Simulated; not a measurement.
# H-SiSi-Cl chair bilayer (like faces together) in a perpendicular field, part 2 of 4

Aim: how the H-SiSi-Cl chair bilayer (like faces together) screens a field along its normal, and what the field does to its bands. A positive field points along +c.

Plane-wave DFT, RPBE-D3(BJ), built-in PAW (set soft_1); PAW set soft_1 (the session's first sound run).

So far. Step 2 (Relaxation): The lattice constant a goes from 3.663 to 3.823 Å.

## Step 3: Single point, field 0

A sawtooth potential applies the field, turning back in the middle of the vacuum. With the dipole correction the typed value is the field outside the slab. The induced dipole is small, so the SCF threshold is tight.

The cell differs from the one that the last finished run ended in (c 52.780 → 26.939 Å).

Contents of input.yaml:

```yaml
crystal:
  lattice:
    - [3.8227230069, 0.0, 0.0]
    - [-1.9113615034, 3.3105752356, 0.0]
    - [0.0, 0.0, 26.9390435042]
  atoms:
    - { symbol: Cl, position: [0.6666666667, 0.3333333333, 0.3340875855] }
    - { symbol: Si, position: [0.6666666667, 0.3333333333, 0.4107236109] }
    - { symbol: Si, position: [0.3333333333, 0.6666666667, 0.4373629395] }
    - { symbol: H, position: [0.3333333333, 0.6666666667, 0.4926137955] }
    - { symbol: Cl, position: [0.0, 0.0, 0.6659124145] }
    - { symbol: Si, position: [0.0, 0.0, 0.5892876608] }
    - { symbol: Si, position: [0.6666666667, 0.3333333333, 0.562741411] }
    - { symbol: H, position: [0.6666666667, 0.3333333333, 0.5075277353] }
kpoints:
  mp_grid: { grid: [18, 18, 1] }
  band_path:
    path: [[0, 0, 0], [0.5, 0, 0], [0.33333333, 0.33333333, 0], [0, 0, 0]]
    npoints: 16
hamiltonian:
  xc: rpbe
  dispersion: d3bj
  pseudopotentials: { kind: paw, paw: { folder: soft_1 } }
scf:
  occupations: { method: fermi_dirac, width: 0.05 }
  convergence: { dr2_threshold: 1.0e-10 }
efield:
  axis: 3
  dipole_correction: true
  ramp_position: 0.97
  ramp_width: 0.06
  amplitude: 0
output:
  dos: { projected: true, e_range: [-6, 5] }
  bader: true
  write_potential: true
  write_density: true
  volumetric_format: npy
  elf: true
```

Command:

```sh
> dft run input.yaml --threads 4 --pin off --max-ram 6144MiB --backend cpu --events-out ev --progress --plain --runs-dir out
```

Numbers of over 12 decimals in the logs are rounded to 6 here.

Output:

```text
[...]
Crystal: 8 atoms, lattice volume = 340.925 Å³
Basis set: ecut = 420 eV, 6679 PW (Γ)
Bands: 24, of which v1, the nominal top of the filled ones, is band 16 counted from 1 (15 counted from 0)
Symmetry: 6 space group operations
[...]
k-points: 37 of 324 (time reversal used)
[...]
SCF iter   1: F=—  HF=-4762.358002 eV  |F-HF|=—  |Δ(HF+E_count)|=         —  Δρ=3.59e-2  dr2=3.74e0  ethr=3.10e-3  p=0.000 e·Å  D=1.81e-8 V/Å  ΔV_dip=-0.00 eV  dr2_dipole=9.03e-6  V_vac-E_F(+/−)=6.30/6.30 eV  ⟨swp⟩=11.9  Hψ=7303  notcnv=0  defer=4
efield: sawtooth ramp at fractional position 0.9700 (set: `efield.ramp_position`, or a place that a band, a saddle search or an elastic batch's reference lends), width 0.0600; the density the first Hamiltonian is built on has a dipole p = 0.000 e·Å; the dipole correction subtracts the counter field D = 1.81e-8 V/Å, which shifts the + side's vacuum level by -0.00 eV against the − side's; the planar-averaged density in the ramp window peaks in size at 1.1e-7 e/Å³
[...]
SCF iter   2: F=—  HF=-4761.648682 eV  |F-HF|=—  |Δ(HF+E_count)|=   7.09e-1  Δρ=1.46e-2  dr2=9.61e-1  ethr=3.10e-3  p=0.003 e·Å  D=1.55e-3 V/Å  ΔV_dip=-0.04 eV  dr2_dipole=2.89e-6  V_vac-E_F(+/−)=4.82/4.86 eV  ⟨swp⟩=3.7  Hψ=2065  notcnv=0  defer=93
[...]
SCF iter  14: F=-4761.502743 eV  HF=-4761.502743 eV  |F-HF|=2.29e-10  |Δ(HF+E_count)|=   2.28e-9  Δρ=1.61e-7  dr2=6.97e-11  ethr=1.00e-12  p=0.003 e·Å  D=1.51e-3 V/Å  ΔV_dip=-0.04 eV  dr2_dipole=7.18e-14  V_vac-E_F(+/−)=5.16/5.20 eV  ⟨swp⟩=14.9  Hψ=4145  notcnv=0
SCF 1 converged in 14 iterations: F = -4761.502743 eV  dr2 = 6.97e-11
[...]
NSCF: frozen V_eff on 49 k-points
efield: sawtooth ramp at fractional position 0.9700 (kept from the solve that this one continues, or follows in the run), width 0.0600; the density the first Hamiltonian is built on has a dipole p = 0.003 e·Å; the dipole correction subtracts the counter field D = 1.51e-3 V/Å, which shifts the + side's vacuum level by -0.04 eV against the − side's; the planar-averaged density in the ramp window peaks in size at 5.7e-7 e/Å³
WARN: The output density's exchange-correlation potential varies sharply where the density is thin. Do not read a vacuum level from v_tot or v_xc, or from such a field of the output density. On a cell that repeats whose density bears no net charge and no dipole along the vacuum's axis use v_es (v_loc + v_h of the components); under efield.dipole_correction with no amplitude use v_es + v_field, which holds any externa [...]
SCF converged after 14 iterations
Free energy (F): -4761.502743 eV
[...]
Internal energy: -4761.502743 eV  (E = F + TS)
E sigma→0 (E₀):  -4761.502743 eV
Entropy (-TS):   -0.000000 eV (-0.000 meV/atom)
Fermi energy:    -1.005449 eV
Dipole field:    D = 0.001510 V/Å  (p = 0.002844 e·Å, saw-weighted, corrected)
Work function:   Φ+ = 5.1567 eV   Φ− = 5.1974 eV
Levels:          The Fermi level and band energies are counted from a zero that moves with the ramp; work functions are not
[...]
--- Band table (eV; the first three rows and the last of 37) ---
  k-point 0: bands = [... 12 lower, -1.8173, -1.8173, -1.7291, -1.7291, -0.3534, 0.5376, 1.8965, 1.8965, ... 4 higher]
  k-point 1: bands = [... 12 lower, -2.0507, -1.9896, -1.8867, -1.7846, -0.1733, 0.7388, 1.8695, 2.0174, ... 4 higher]
  k-point 2: bands = [... 12 lower, -2.5914, -2.4315, -2.0590, -1.9328, 0.0960, 1.0190, 1.7888, 2.0695, ... 4 higher]
  k-point 36: bands = [... 12 lower, -4.3259, -4.1475, -4.0005, -3.7731, 1.3260, 1.8776, 2.5322, 3.2566, ... 4 higher]
--- Bader charges: 8 sites ---
  site symbol  charge [e]  shift [e]
     0     Cl     -0.7335     0.0044
     1     Si      0.6474     0.0027
     2     Si      0.7359     0.0113
     3      H     -0.6485     0.0042
     4     Cl     -0.7336     0.0044
     5     Si      0.6488     0.0024
     6     Si      0.7310     0.0110
     7      H     -0.6475     0.0041
  estimated error of the sums over rays = 5.9e-4 e
```

Wall time 69 s (4 threads of Arm Neoverse N1, shared host); peak memory 0.74 GiB.

The column dr2 measures how far the density is from self-consistency, as an energy; F and HF (Harris–Foulkes) agree once it is small.

This step gave:

- dipole along the normal: 0.002844 e·Å
- gap along the path: 1.376 eV
- smallest direct gap along the path: 1.376 eV
- step between the vacuum levels: -0.04067 eV
- ionisation energy, upper face: 5.880 eV
- electron affinity, upper face: 4.505 eV
- ionisation energy, lower face: 5.921 eV
- gap, the smaller of path and mesh: 1.376 eV

Running mean over a fixed 2.7 Å (it still follows the layers) of the planar mean; the ramp of the sawtooth is left out. Table of electron's electrostatic potential energy less the Fermi level by z:

```
z (Å)  electron's electrostatic potential energy less the Fermi level (eV)
    4                                                                 5.20
    5                                                                 5.20
    6                                                                 5.19
    7                                                                 4.84
    8                                                                 2.14
    9                                                                0.295
   10                                                                -3.10
   11                                                                -5.26
   12                                                                -4.94
   13                                                                -1.25
   14                                                                -1.48
   15                                                                -5.10
   16                                                                -5.21
   17                                                                -2.93
   18                                                                0.384
   19                                                                 2.28
   20                                                                 4.86
   21                                                                 5.15
   22                                                                 5.16
   23                                                                 5.16
```

The density of states has structure finer than the step of the table below, so its rows give means over 0.2 eV, whole bins alone (the curve runs from -6 to 2.63 eV). Peaks (eV: height): -5.61: 6.50, -5.23: 8.33, -4.57: 17.5, -3.68: 6.72, -3.30: 17.0, -3.11: 12.1, 2.22: 6.19.

Density of states against energy, zero at the Fermi level of the run, which the smearing sets inside the gap; means over each step:

```
energy (eV)  density of states (states/eV a cell)
       -5.8                                     0
       -5.6                                  2.45
       -5.4                                  3.44
       -5.2                                  4.38
       -5.0                                  3.19
       -4.8                                  3.42
       -4.6                                  9.52
       -4.4                                  6.39
       -4.2                                  5.28
       -4.0                                  4.46
       -3.8                                  5.08
       -3.6                                  5.37
       -3.4                                  7.26
       -3.2                                  9.24
       -3.0                                  4.10
       -2.8                                  2.74
       -2.6                                  3.18
       -2.4                                  3.38
       -2.2                                  3.65
       -2.0                                  4.25
       -1.8                                  3.35
       -1.6                                  2.20
       -1.4                                  1.66
       -1.2                                  1.28
       -1.0                                  1.10
       -0.8                                 0.471
       -0.6                                     0
       -0.4                                     0
       -0.2                                     0
        0.0                                     0
        0.2                                     0
        0.4                                     0
        0.6                               0.00718
        0.8                                 0.147
        1.0                                 0.383
        1.2                                  2.18
        1.4                                  2.50
        1.6                                  2.00
        1.8                                  2.04
        2.0                                  2.30
        2.2                                  4.53
        2.4                                  3.86
```

Projected DOS per atom over height of the atomic layer and energy from the Fermi level. Layers: Cl Si Si H2 Si Si Cl from below.

Values in states/eV, 22 rows by 7 columns, each cell a mean:
```
0.20 0.67 0.40 0.09 0.42 0.82 0.25
0.17 0.60 0.37 0.09 0.45 0.63 0.15
0.07 0.39 0.33 0.07 0.35 0.40 0.07
0.08 0.43 0.40 0.08 0.37 0.40 0.07
0.01 0.05 0.04 0.01 0.03 0.04 0.01
0.00 0.00 0.00 0.00 0.00 0.00 0.00
0.00 0.00 0.00 0.00 0.00 0.00 0.00
0.00 0.00 0.00 0.00 0.00 0.00 0.00
0.02 0.05 0.06 0.00 0.05 0.04 0.02
0.11 0.19 0.28 0.00 0.27 0.19 0.11
0.25 0.26 0.41 0.01 0.41 0.27 0.24
0.66 0.40 0.72 0.04 0.73 0.42 0.66
0.82 0.28 0.60 0.09 0.57 0.29 0.77
0.91 0.17 0.43 0.11 0.35 0.16 0.70
1.89 0.27 0.42 0.25 0.52 0.25 2.09
2.21 0.51 0.44 0.19 0.40 0.45 2.09
1.33 0.61 0.42 0.12 0.44 0.62 1.32
1.28 0.61 0.57 0.22 0.59 0.60 1.31
1.58 0.72 0.79 0.26 0.66 0.78 1.65
0.56 0.46 0.45 0.14 0.46 0.46 0.75
0.55 0.50 0.50 0.23 0.67 0.54 0.48
0.05 0.04 0.04 0.02 0.05 0.04 0.03
```
Columns: height of the atomic layer (Å) from 9 to 17.9 (not evenly spaced); rows upwards: energy from the Fermi level (eV) from -5.96 to 2.59.

Electronic bands along the path, in eV, zero at the Fermi level of the run, which the smearing sets inside the gap:

```
  point  band 13  band 14  band 15  band 16  band 17  band 18  band 19  band 20
      Γ    -0.81    -0.81    -0.72    -0.72     0.65     1.54     2.90     2.90
halfway    -2.90    -2.25    -1.57    -1.42     1.24     1.77     2.43     3.59
      M    -3.39    -3.18    -2.00    -1.84     1.04     1.21     2.22     2.97
halfway    -3.30    -3.21    -2.61    -2.43     2.32     2.53     2.95     3.17
      K    -3.32    -3.14    -3.00    -2.77     2.33     2.88     3.54     4.26
halfway    -2.94    -2.45    -2.05    -1.92     1.79     2.86     3.36     3.45
      Γ    -0.81    -0.81    -0.72    -0.72     0.65     1.54     2.90     2.90
```

Valence density in the ca plane at fractional y = 0.333, with atoms of Cl and Si and H within 0.2 Å of it. It is the smooth field of the valence electrons, not physical close to the nuclei.

Ten steps, logarithmic in the rise over the least value, from '0' (0.0 e/Å³) to '9' (1.6 e/Å³), each cell a mean:
```
77655667654334455676543344321000000000000000
99876667654356666677642222210000000000000000
99987655654469986556642111100000000000000000
99987655654469986556542111100000000000000000
99976666654356776666642222110000000000000000
88765667654334456676543333321000000000000000
55434566654333334666544455532100000000000000
22223456554332234556544566643100000000000000
22223456554332224555544566643100000000000000
44434566654332334566544455542100000000000000
```
Columns run along c (16.0 Å, from fractional 0.33 to 0.92 of the cell), rows up along a (3.8 Å). Atoms in or near the plane, at fractional coordinates: Cl at (0.33, 0.67), Si at (0.41, 0.67), Si at (0.56, 0.67), H at (0.51, 0.67).

ELF in the ca plane at fractional y = 0.333, with atoms of Cl and Si and H within 0.2 Å of it. It is the smooth field of the valence electrons, not physical close to the nuclei.

Ten even steps from '0' (0.00 × 1e-1) to '9' (9.97 × 1e-1), each cell a mean:
```
00000000000000025788863368874101344578862013
00000000000000136888876446774116997457752000
00000000000000137874578524342149998433442000
00000000000000137863478534342149998433441000
00000000000000136888876435663127997446752000
00000000000000025788864368874102454578862013
00000000000000002466531268874210012578752146
00000000000000000000000146653232001356632357
00000000000000000000000146653332001356532357
00000000000000002455421257874210002478752246
```
Columns run along c (16.0 Å, from fractional 0.08 to 0.67 of the cell), rows up along a (3.8 Å). Atoms in or near the plane, at fractional coordinates: Cl at (0.33, 0.67), Si at (0.41, 0.67), Si at (0.56, 0.67), H at (0.51, 0.67).

Electrostatic potential energy in the ca plane at fractional y = 0.333, with atoms of Cl and Si and H within 0.2 Å of it. With pseudopotentials it is smooth inside the atoms' cores, unlike the true potential.

Values in eV, 6 rows by 16 columns, each cell a mean:
```
  4   4   4   3 -11  -5 -15  -8   1   0 -13  -9   1   3   4   4
  4   4   4  -2 -36 -22 -27 -22  -1 -18 -25 -23   1   4   4   4
  4   4   4   0 -33 -19 -29 -19   0 -10 -26 -22   1   4   4   4
  4   4   4   3  -2  -1  -7  -4   1   1  -6  -5   1   3   4   4
  4   4   4   4   4   3   0  -4   0   2   0  -4   0   1   3   4
  4   4   4   4   3   2  -1  -3   1   2   0  -4   0   1   3   4
```
Columns run along c (16.0 Å, from fractional 0.17 to 0.76 of the cell; values clipped at the 3rd and 97th percentile), rows up along a (3.8 Å). Atoms in or near the plane, at fractional coordinates: Cl at (0.33, 0.67), Si at (0.41, 0.67), Si at (0.56, 0.67), H at (0.51, 0.67).

The gap is 1.38 eV, with the valence edge 5.88 eV and the conduction edge 4.50 eV under the upper vacuum level.

## Step 4: Atoms held, field 0.1 V/Å

Changes to input.yaml since step 3:

```diff
@@ -29,8 +29,6 @@
   dipole_correction: true
-  ramp_position: 0.97
-  ramp_width: 0.06
-  amplitude: 0
+  ramp_position: 0.9525
+  ramp_width: 0.095
+  amplitude: 0.1
 output:
-  dos: { projected: true, e_range: [-6, 5] }
-  bader: true
   write_potential: true
@@ -38,2 +36 @@
   volumetric_format: npy
-  elf: true
```

Output:

```text
[...]
Crystal: 8 atoms, lattice volume = 340.925 Å³
Basis set: ecut = 420 eV, 6679 PW (Γ)
Bands: 24, of which v1, the nominal top of the filled ones, is band 16 counted from 1 (15 counted from 0)
Symmetry: 6 space group operations
[...]
k-points: 37 of 324 (time reversal used)
[...]
k-point 0: bands = [... 12 lower, -1.8306, -1.8306, -1.7161, -1.7161, -0.3578, 0.5458, 1.8991, 1.8991, ... 4 higher]
  k-point 1: bands = [... 12 lower, -2.0594, -1.9802, -1.8984, -1.7732, -0.1782, 0.7470, 1.8720, 2.0116, ... 4 higher]
  k-point 2: bands = [... 12 lower, -2.5820, -2.4386, -2.0686, -1.9236, 0.0908, 1.0275, 1.7797, 2.0736, ... 4 higher]
  k-point 36: bands = [... 12 lower, -4.3283, -4.2098, -3.9513, -3.7700, 1.3439, 1.8526, 2.5382, 3.2472, ... 4 higher]
[key lines of the parts left out:]
SCF converged after 14 iterations
Free energy (F): -4761.506163 eV
Fermi energy:    -1.002936 eV
Dipole field:    D = 0.034797 V/Å  (p = 0.065560 e·Å, saw-weighted, corrected)
```

The job ended after 29 s (4 threads; peak memory 0.71 GiB; 1.9 min of CPU time).

The dipole is 0.0656 e·Å, 0.0627 e·Å from its value without field, and the gap 1.358 eV.

## Step 5: Atoms held, field -0.1 V/Å

Changes to input.yaml since step 4:

```diff
@@ -31,3 +31,3 @@
   ramp_width: 0.095
-  amplitude: 0.1
+  amplitude: -0.1
 output:
```

Output:

```text
[...]
Crystal: 8 atoms, lattice volume = 340.925 Å³
Basis set: ecut = 420 eV, 6679 PW (Γ)
Bands: 24, of which v1, the nominal top of the filled ones, is band 16 counted from 1 (15 counted from 0)
Symmetry: 6 space group operations
[...]
k-points: 37 of 324 (time reversal used)
[...]
k-point 0: bands = [... 12 lower, -1.8378, -1.8378, -1.7088, -1.7088, -0.3526, 0.5318, 1.8762, 1.8762, ... 4 higher]
  k-point 1: bands = [... 12 lower, -2.0829, -1.9585, -1.9057, -1.7658, -0.1719, 0.7330, 1.8498, 2.0094, ... 4 higher]
  k-point 2: bands = [... 12 lower, -2.6193, -2.4058, -2.0761, -1.9158, 0.0976, 1.0125, 1.7867, 2.0745, ... 4 higher]
  k-point 36: bands = [... 12 lower, -4.3336, -4.0852, -4.0483, -3.7649, 1.3064, 1.9012, 2.5242, 3.2663, ... 4 higher]
[key lines of the parts left out:]
SCF converged after 14 iterations
Free energy (F): -4761.505594 eV
Fermi energy:    -0.997040 eV
Dipole field:    D = -0.031775 V/Å  (p = -0.059866 e·Å, saw-weighted, corrected)
```

Elapsed: 29 s, on 4 threads; peak memory 0.71 GiB; 1.9 min of CPU time.

The dipole is -0.0599 e·Å, -0.0627 e·Å from its value without field, and the gap 1.356 eV.

## Step 6: Atoms held, field 0.5 V/Å

Changes to input.yaml since step 5:

```diff
@@ -29,5 +29,5 @@
   dipole_correction: true
-  ramp_position: 0.9525
-  ramp_width: 0.095
-  amplitude: -0.1
+  ramp_position: 0.8919
+  ramp_width: 0.2163
+  amplitude: 0.5
 output:
```

Output:

```text
[...]
Crystal: 8 atoms, lattice volume = 340.925 Å³
Basis set: ecut = 420 eV, 6679 PW (Γ)
Bands: 24, of which v1, the nominal top of the filled ones, is band 16 counted from 1 (15 counted from 0)
Symmetry: 6 space group operations
[...]
k-points: 37 of 324 (time reversal used)
[...]
k-point 0: bands = [... 12 lower, -1.9863, -1.9863, -1.5674, -1.5674, -0.4083, 0.5991, 1.7820, 1.7820, ... 4 higher]
  k-point 1: bands = [... 12 lower, -2.2201, -2.0510, -1.8222, -1.6275, -0.2314, 0.7997, 1.7436, 1.9164, ... 4 higher]
  k-point 2: bands = [... 12 lower, -2.6994, -2.3132, -2.2167, -1.7821, 0.0358, 1.0778, 1.6520, 2.1100, ... 4 higher]
  k-point 36: bands = [... 12 lower, -4.4589, -4.4202, -3.7457, -3.6639, 1.3958, 1.7375, 2.5416, 3.2119, ... 4 higher]
[key lines of the parts left out:]
SCF converged after 15 iterations
Free energy (F): -4761.582582 eV
Fermi energy:    -0.957116 eV
Dipole field:    D = 0.168052 V/Å  (p = 0.316621 e·Å, saw-weighted, corrected)
```

Elapsed: 31 s, on 4 threads; peak memory 0.71 GiB; 2 min of CPU time.

The dipole is 0.317 e·Å, 0.314 e·Å from its value without field, and the gap 1.159 eV.

## Step 7: Atoms held, field -0.3 V/Å

Changes to input.yaml since step 6:

```diff
@@ -29,6 +29,8 @@
   dipole_correction: true
-  ramp_position: 0.8919
-  ramp_width: 0.2163
-  amplitude: 0.5
+  ramp_position: 0.9498
+  ramp_width: 0.1004
+  amplitude: -0.3
 output:
+  dos: { projected: true, e_range: [-6, 5] }
+  bader: true
   write_potential: true
@@ -36 +38,2 @@
   volumetric_format: npy
+  elf: true
```

Output:

```text
[...]
Crystal: 8 atoms, lattice volume = 340.925 Å³
Basis set: ecut = 420 eV, 6679 PW (Γ)
Bands: 24, of which v1, the nominal top of the filled ones, is band 16 counted from 1 (15 counted from 0)
Symmetry: 6 space group operations
[...]
k-points: 37 of 324 (time reversal used)
[...]
--- Bader charges: 8 sites ---
  site symbol  charge [e]  shift [e]
     0     Cl     -0.7220     0.0045
     1     Si      0.6757     0.0015
     2     Si      0.7086     0.0101
     3      H     -0.6535     0.0041
     4     Cl     -0.7449     0.0044
     5     Si      0.6188     0.0037
     6     Si      0.7597     0.0122
     7      H     -0.6425     0.0042
  estimated error of the sums over rays = 5.9e-4 e
[key lines of the parts left out:]
SCF converged after 16 iterations
Free energy (F): -4761.530111 eV
Fermi energy:    -0.966989 eV
Dipole field:    D = -0.098356 V/Å  (p = -0.185309 e·Å, saw-weighted, corrected)
```

Run time: 73 s. Hardware: 4 threads; peak memory 0.71 GiB; 4.8 min of CPU time.

The dipole is -0.185 e·Å, -0.188 e·Å from its value without field, and the gap 1.274 eV.

(Part 2 of 4 ends here.)

[Logs are printed without paths, hosts, clocks, repeated set-up lines and the standing remarks that a program may print on its own settings, such as how far it seeks lower states.]

[Hosts, paths, dates, database ids (printed as entryN), source tags and the programs' standing remarks are cut or masked in the printed files.]

[Maps of the electrostatic potential energy from the program leave out the sawtooth potential of an applied field or a dipole correction, so their vacuum need not be flat; planar profiles and work functions include it.]

[The density of states shown here was stored with 400 of the rows of the run's finer table, so its peaks can read low, often by over a quarter, or be missed, and its means over a window can be off by a tenth or more.]
